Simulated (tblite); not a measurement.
# CdS at GFN2-xTB (tblite): moving one setting at a time

Which settings matter? One reference run, then one change at a time; some changes are unwise on purpose.

Method: GFN2-xTB (tblite), atoms fixed, no spin polarisation, in tblite 0.8.0.

## (1) The starting structure

The structure is hexagonal, space group P6_3mc (No. 186). The conventional cell has a = 4.165 Å, b = 4.165 Å, c = 6.766 Å, α = 90.00°, β = 90.00°, γ = 120.00°. Cd (site symmetry 3m) is surrounded by 4 S at 2.54 to 2.55 Å. S (site symmetry 3m) has 4 Cd at 2.54 to 2.55 Å as nearest neighbours.

As a file:

```xyz
4
Lattice="4.1646 0.0000 0.0000 -2.0823 3.6067 0.0000 0.0000 0.0000 6.7660" Properties=species:S:1:pos:R:3 pbc="T T T"
Cd    0.0000    2.4044   -0.0065
Cd    2.0823    1.2022    3.3765
S     0.0000    2.4044    2.5438
S     2.0823    1.2022    5.9268
```

The structure type (wurtzite) is imposed and need not be the compound's stable one.

## (2) The reference run

Input file run.py:

```python
import json
from ase import Atoms
from ase.build import make_supercell
from ase.units import Bohr, GPa, Hartree
from tblite.interface import Calculator

atoms = Atoms(['Cd', 'Cd', 'S', 'S'],
              cell=[[4.16460127, 0.0, 0.0], [-2.08230063, 3.6066505, 0.0], [0.0, 0.0, 6.76601052]],
              scaled_positions=[[0.333333333, 0.666666667, -0.000963115], [0.666666667, 0.333333333, 0.499036885], [0.333333333, 0.666666667, 0.375963115], [0.666666667, 0.333333333, 0.875963115]],
              pbc=True)
cluster = make_supercell(atoms, [[3, 0, 0], [0, 3, 0], [0, 0, 2]])
calc = Calculator('GFN2-xTB', cluster.numbers, cluster.positions / Bohr, lattice=cluster.cell[:] / Bohr, periodic=cluster.pbc)
calc.set('temperature', 0.02 / Hartree)
calc.set('max-iter', 150)
res = calc.singlepoint()
levels = res.get('orbital-energies') * Hartree
nv = round(res.get('orbital-occupations').sum() / 2)
cells = len(cluster) // len(atoms)
out = {'energy_per_cell': res.get('energy') * Hartree / cells, 'homo': levels[nv - 1], 'lumo': levels[nv],
       'stress': (-res.get('virial') * Hartree / cluster.get_volume() / GPa).tolist(), 'charges': res.get('charges')[:len(atoms)].tolist(), 'electrons': 2 * nv / cells}
json.dump(out, open('results.json', 'w'))
for key, value in out.items():
    print(key, value)
```

Started as:

```bash
python run.py
```

Log:

```text
------------------------------------------------------------
  cycle        total energy    energy error   density error
------------------------------------------------------------
      1     -129.1381903038  -1.2942075E+02   4.8601260E-01
      2     -141.2771603222  -1.2138970E+01   1.2657140E-01
      3     -141.5080307853  -2.3087046E-01   6.4678032E-02
      4     -141.5039710937   4.0596915E-03   3.2891838E-02
      5     -141.4834327712   2.0538323E-02   4.8700721E-02
      6     -141.1550418944   3.2839088E-01   7.8188901E-02
      7     -141.4643033997  -3.0926151E-01   3.3331188E-02
      8     -141.5426670738  -7.8363674E-02   1.2711345E-02
      9     -141.5421658495   5.0122432E-04   1.2852901E-02
     10     -141.5516743228  -9.5084733E-03   5.7001441E-03
     11     -141.5515708231   1.0349973E-04   7.8851866E-04
     12     -141.5515770799  -6.2568033E-06   1.6717572E-03
     13     -141.5515666769   1.0403019E-05   5.3765769E-04
     14     -141.5515692307  -2.5538222E-06   1.4162051E-04
     15     -141.5515692000   3.0676091E-08   1.0327637E-04
     16     -141.5515694244  -2.2438991E-07   5.6148418E-05
     17     -141.5515695854  -1.6103144E-07   1.3019220E-05
------------------------------------------------------------

 total:                                   5.610 sec
energy_per_cell -213.98968901911883
homo -10.246575453947777
lumo -9.855782579982082
stress [[3.2444721903225826, -2.3211429864672688e-05, 6.042882433219241e-07], [-2.321142986472489e-05, 3.2444453813506966, -3.4888606193747685e-07], [6.042882433039923e-07, -3.488860619457795e-07, 1.9914369259266007]]
charges [0.4055965997339139, 0.4055968884902381, -0.40559627513702806, -0.40559670957107213]
electrons 16.0
```

It took 6.2 s on 1 thread of Intel Xeon 6975P-C (Granite Rapids), shared host; peak memory 0.12 GiB.

Gap 0.39 eV; pressure 2.8 GPa. The 72 atoms of the cluster fold only a few k-points onto the zone centre, so gap and energy may not be converged in the cluster's size.

## (3) Change: accuracy = 10.0

Edit run.py of step 2 so:

```diff
@@ -14,2 +14,3 @@
 calc.set('max-iter', 150)
+calc.set('accuracy', 10.0)
 res = calc.singlepoint()
```

Started as:

```bash
python run.py
```

Log:

```text
------------------------------------------------------------
  cycle        total energy    energy error   density error
------------------------------------------------------------
      1     -129.1381905556  -1.2942075E+02   4.8601271E-01
      2     -141.2771605751  -1.2138970E+01   1.2657123E-01
      3     -141.5080313224  -2.3087075E-01   6.4678228E-02
      4     -141.5039692434   4.0620790E-03   3.2891846E-02
      5     -141.4834371431   2.0532100E-02   4.8699614E-02
      6     -141.1550584544   3.2837869E-01   7.8187250E-02
      7     -141.4643041232  -3.0924567E-01   3.3331099E-02
      8     -141.5426666760  -7.8362553E-02   1.2711558E-02
      9     -141.5421655095   5.0116646E-04   1.2853100E-02
     10     -141.5516746063  -9.5090968E-03   5.6999851E-03
     11     -141.5515711201   1.0348629E-04   7.8882925E-04
     12     -141.5515773768  -6.2567505E-06   1.6718389E-03
     13     -141.5515669733   1.0403479E-05   5.3769144E-04
     14     -141.5515695265  -2.5531233E-06   1.4161514E-04
------------------------------------------------------------

 total:                                   3.828 sec
energy_per_cell -213.98968892996365
homo -10.24673173622303
lumo -9.855188739624044
stress [[3.2423160601031054, -2.3300381384304404e-05, 6.049221809657138e-07], [-2.33003813843114e-05, 3.242289148079258, -3.492523431059571e-07], [6.04922180954237e-07, -3.492523431260202e-07, 1.9886967388356214]]
charges [0.4057417380778188, 0.40574880617042747, -0.40575172008306104, -0.4057530251163079]
electrons 16.0
```

Run time: 4.3 s. Hardware: 1 thread of Intel Xeon 6975P-C (Granite Rapids), shared host; peak memory 0.12 GiB.

Against the reference run the gap moves by 0.00 eV and the energy by 0.0 meV/atom.

## (4) Change: temperature = 0.1

Edit run.py of step 3 so:

```diff
@@ -12,5 +12,4 @@
 calc = Calculator('GFN2-xTB', cluster.numbers, cluster.positions / Bohr, lattice=cluster.cell[:] / Bohr, periodic=cluster.pbc)
-calc.set('temperature', 0.02 / Hartree)
+calc.set('temperature', 0.1 / Hartree)
 calc.set('max-iter', 150)
-calc.set('accuracy', 10.0)
 res = calc.singlepoint()
```

Started as:

```bash
python run.py
```

Log:

```text
------------------------------------------------------------
  cycle        total energy    energy error   density error
------------------------------------------------------------
      1     -129.1381903038  -1.2942075E+02   4.8601260E-01
      2     -141.2785993438  -1.2140409E+01   1.2650488E-01
      3     -141.4776328075  -1.9903346E-01   6.4513631E-02
      4     -141.3923853361   8.5247471E-02   4.8512594E-02
      5     -141.2912937625   1.0109157E-01   6.5022828E-02
      6     -140.8969048701   3.9438889E-01   1.0133698E-01
      7     -141.4217729166  -5.2486805E-01   4.8395521E-02
      8     -141.5534256021  -1.3165269E-01   8.2023685E-03
      9     -141.5419795867   1.1446015E-02   1.3282053E-02
     10     -141.5558514181  -1.3871831E-02   6.9133940E-04
     11     -141.5555368891   3.1452904E-04   2.1838618E-03
     12     -141.5556554700  -1.1858097E-04   1.7197117E-03
     13     -141.5558550382  -1.9956815E-04   1.5217383E-04
     14     -141.5558522731   2.7650421E-06   2.2625626E-04
     15     -141.5558553127  -3.0395642E-06   2.8975741E-05
     16     -141.5558550859   2.2683065E-07   5.4784875E-05
     17     -141.5558552649  -1.7901431E-07   2.4692636E-05
     18     -141.5558553118  -4.6925834E-08   2.9736593E-06
------------------------------------------------------------

 total:                                   4.855 sec
energy_per_cell -213.9961679388504
homo -10.26069528650025
lumo -9.818558094198618
stress [[3.4725385710171532, -2.2770827140060563e-05, 5.905316505001851e-07], [-2.2770827140052493e-05, 3.4725122705018014, -3.409434467727321e-07], [5.905316505063495e-07, -3.409434467924225e-07, 2.2866732669557095]]
charges [0.4029139511487334, 0.4029137393334361, -0.40291319488412813, -0.4029135066127639]
electrons 16.0
```

Wall time 5.3 s (1 thread of Intel Xeon 6975P-C (Granite Rapids), shared host); peak memory 0.12 GiB.

Against the reference run the gap moves by +0.05 eV and the energy by -1.6 meV/atom.

## (5) Change: temperature = 0.3

Edit run.py of step 4 so:

```diff
@@ -12,3 +12,3 @@
 calc = Calculator('GFN2-xTB', cluster.numbers, cluster.positions / Bohr, lattice=cluster.cell[:] / Bohr, periodic=cluster.pbc)
-calc.set('temperature', 0.1 / Hartree)
+calc.set('temperature', 0.3 / Hartree)
 calc.set('max-iter', 150)
```

Started as:

```bash
python run.py
```

Log:

```text
------------------------------------------------------------
  cycle        total energy    energy error   density error
------------------------------------------------------------
      1     -129.1383378682  -1.2942090E+02   4.8601111E-01
      2     -141.3812827224  -1.2242945E+01   1.2235275E-01
      3     -141.5653547618  -1.8407204E-01   5.8547108E-02
      4     -141.5324617759   3.2892986E-02   3.4588834E-02
      5     -141.5186694743   1.3792302E-02   4.1109400E-02
      6     -140.6851277136   8.3354176E-01   1.2290583E-01
      7     -141.3127196261  -6.2759191E-01   6.9664292E-02
      8     -141.5928317208  -2.8011209E-01   1.7969517E-02
      9     -141.6059301985  -1.3098478E-02   7.8949746E-03
     10     -141.6098837326  -3.9535341E-03   1.7442350E-03
     11     -141.6100268596  -1.4312706E-04   9.8962348E-04
     12     -141.6100945747  -6.7715125E-05   1.0776712E-04
     13     -141.6100952063  -6.3150407E-07   6.6950061E-05
     14     -141.6100953361  -1.2981505E-07   2.6405668E-05
     15     -141.6100953544  -1.8346043E-08   2.8398592E-06
------------------------------------------------------------

 total:                                   4.483 sec
energy_per_cell -214.07816497980005
homo -10.288273787684922
lumo -9.729334129358518
stress [[4.011655319935571, -2.187205903240595e-05, 5.630858592244656e-07], [-2.187205903247087e-05, 4.011630056891315, -3.250977923288307e-07], [5.630858592121872e-07, -3.2509779233616583e-07, 2.9293724690754357]]
charges [0.39720006193969665, 0.3972007687109486, -0.39719939957726824, -0.39720085002937117]
electrons 16.0
```

Wall time 5 s (1 thread of Intel Xeon 6975P-C (Granite Rapids), shared host); peak memory 0.12 GiB.

Against the reference run the gap moves by +0.17 eV and the energy by -22.1 meV/atom. At a high electronic temperature the free energy holds a large −TS term.

## (6) Change: charge = -2.0

Edit run.py of step 5 so:

```diff
@@ -11,4 +11,4 @@
 cluster = make_supercell(atoms, [[3, 0, 0], [0, 3, 0], [0, 0, 2]])
-calc = Calculator('GFN2-xTB', cluster.numbers, cluster.positions / Bohr, lattice=cluster.cell[:] / Bohr, periodic=cluster.pbc)
-calc.set('temperature', 0.3 / Hartree)
+calc = Calculator('GFN2-xTB', cluster.numbers, cluster.positions / Bohr, lattice=cluster.cell[:] / Bohr, charge=-2.0, periodic=cluster.pbc)
+calc.set('temperature', 0.02 / Hartree)
 calc.set('max-iter', 150)
```

Started as:

```bash
python run.py
```

Log:

```text
------------------------------------------------------------
  cycle        total energy    energy error   density error
------------------------------------------------------------
      1     -131.0540156273  -1.3133658E+02   4.7681466E-01
      2     -141.8579058778  -1.0803890E+01   1.3480365E-01
      3     -142.1510821356  -2.9317626E-01   6.1706523E-02
      4     -142.1254377923   2.5644343E-02   3.8460968E-02
      5     -142.1565961645  -3.1158372E-02   3.3168212E-02
      6     -141.7646403225   3.9195584E-01   8.6505158E-02
      7     -142.1995906195  -4.3495030E-01   1.8261117E-02
      8     -142.2163666505  -1.6776031E-02   5.6756107E-03
      9     -142.2180676477  -1.7009972E-03   4.4353622E-04
     10     -142.2180629513   4.6964056E-06   4.3663775E-04
     11     -142.2180696793  -6.7280530E-06   2.4588819E-04
     12     -142.2180726851  -3.0058061E-06   1.0112236E-04
     13     -142.2180730989  -4.1377331E-07   5.6130399E-05
     14     -142.2180732692  -1.7033267E-07   1.2826848E-05
------------------------------------------------------------

 total:                                   4.257 sec
energy_per_cell -214.9972717428346
homo -8.27946663576586
lumo -5.177145112915077
stress [[4.692343344166103, -3.908447379059366e-05, 8.952208819575315e-07], [-3.908447379066262e-05, 4.692298205940221, -5.16856021320837e-07], [8.952208819595564e-07, -5.168560213378627e-07, 3.6045602431173425]]
charges [0.37541097708178384, 0.37541134924005637, -0.4309665280632544, -0.43096653395488915]
electrons 16.11111111111111
```

It took 4.7 s on 1 thread of Intel Xeon 6975P-C (Granite Rapids), shared host; peak memory 0.12 GiB.

A charged periodic cell is another system, so nothing is compared.

## (7) Change: cluster = 1x1x1

Edit run.py of step 6 so:

```diff
@@ -10,4 +10,4 @@
               pbc=True)
-cluster = make_supercell(atoms, [[3, 0, 0], [0, 3, 0], [0, 0, 2]])
-calc = Calculator('GFN2-xTB', cluster.numbers, cluster.positions / Bohr, lattice=cluster.cell[:] / Bohr, charge=-2.0, periodic=cluster.pbc)
+cluster = make_supercell(atoms, [[1, 0, 0], [0, 1, 0], [0, 0, 1]])
+calc = Calculator('GFN2-xTB', cluster.numbers, cluster.positions / Bohr, lattice=cluster.cell[:] / Bohr, periodic=cluster.pbc)
 calc.set('temperature', 0.02 / Hartree)
```

Started as:

```bash
python run.py
```

Log:

```text
[... start of the log left out ...]
    123     -7.436765146071  -9.2610822E-03   1.1681473E-01
    124     -7.426266199536   1.0498947E-02   1.1927180E-01
    125     -7.436779235327  -1.0513036E-02   1.1683363E-01
    126     -7.425669360278   1.1109875E-02   1.1975268E-01
    127     -7.436766434687  -1.1097074E-02   1.1686672E-01
    128     -7.425831299985   1.0935135E-02   1.1960989E-01
    129     -7.436772760088  -1.0941460E-02   1.1684919E-01
    130     -7.426814454640   9.9583054E-03   1.1876873E-01
    131     -7.436845280531  -1.0030826E-02   1.1671582E-01
    132     -7.428618093549   8.2271870E-03   1.1718811E-01
    133     -7.437033060356  -8.4149668E-03   1.1639812E-01
    134     -7.431177470409   5.8555899E-03   1.1486242E-01
    135     -7.437387843256  -6.2103728E-03   1.1582175E-01
    136     -7.434374636756   3.0132065E-03   1.1181860E-01
    137     -7.437964388032  -3.5897513E-03   1.1490440E-01
    138     -7.438061470632  -9.7082600E-05   1.0810530E-01
    139     -7.438819385131  -7.5791450E-04   1.1355606E-01
    140     -7.442087207763  -3.2678226E-03   1.0377642E-01
    141     -7.440009146176   2.0780616E-03   1.1168115E-01
    142     -7.446321067484  -6.3119213E-03   9.8873350E-02
    143     -7.441587799423   4.7332681E-03   1.0917932E-01
    144     -7.450664868502  -9.0770691E-03   9.3408903E-02
    145     -7.443607220951   7.0576476E-03   1.0594184E-01
    146     -7.455054932119  -1.1447711E-02   8.7353892E-02
    147     -7.446118784533   8.9361476E-03   1.0184215E-01
    148     -7.459455482292  -1.3336698E-02   8.0624550E-02
    149     -7.449176705553   1.0278777E-02   9.6718253E-02
    150     -7.463846879922  -1.4670174E-02   7.3064978E-02
------------------------------------------------------------

 total:                                   0.259 sec
tblite.exceptions.TBLiteRuntimeError: SCF not converged in 150 cycles
```

It took 0.7 s on 1 thread of Intel Xeon 6975P-C (Granite Rapids), shared host; peak memory 0.089 GiB.

The run did not converge.

## (8) Results

| change | ends | gap (eV) | energy (meV/atom) | pressure (GPa) | time |
| --- | --- | --- | --- | --- | --- |
| none | converged | 0.39 | 0 | 2.8 | 6.2 s |
| accuracy = 10.0 | converged | 0.00 | 0.0 | 0.0 | 4.3 s |
| temperature = 0.1 | converged | +0.05 | -1.6 | +0.3 | 5.3 s |
| temperature = 0.3 | converged | +0.17 | -22.1 | +0.8 | 5 s |
| charge = -2.0 | converged | – | – | – | 4.7 s |
| cluster = 1x1x1 | not converged | – | – | – | 0.7 s |

The first row holds values, the others changes from it. Keys are the program's: temperature in eV (tblite) or K (CP2K), cutoffs in Ry, CUTOFP in Å. Among the numerical settings, temperature = 0.3 moves the energy most (-22.1 meV/atom). 1 of the 5 changes gave no result. The changed runs test settings; they are no properties of the crystal.
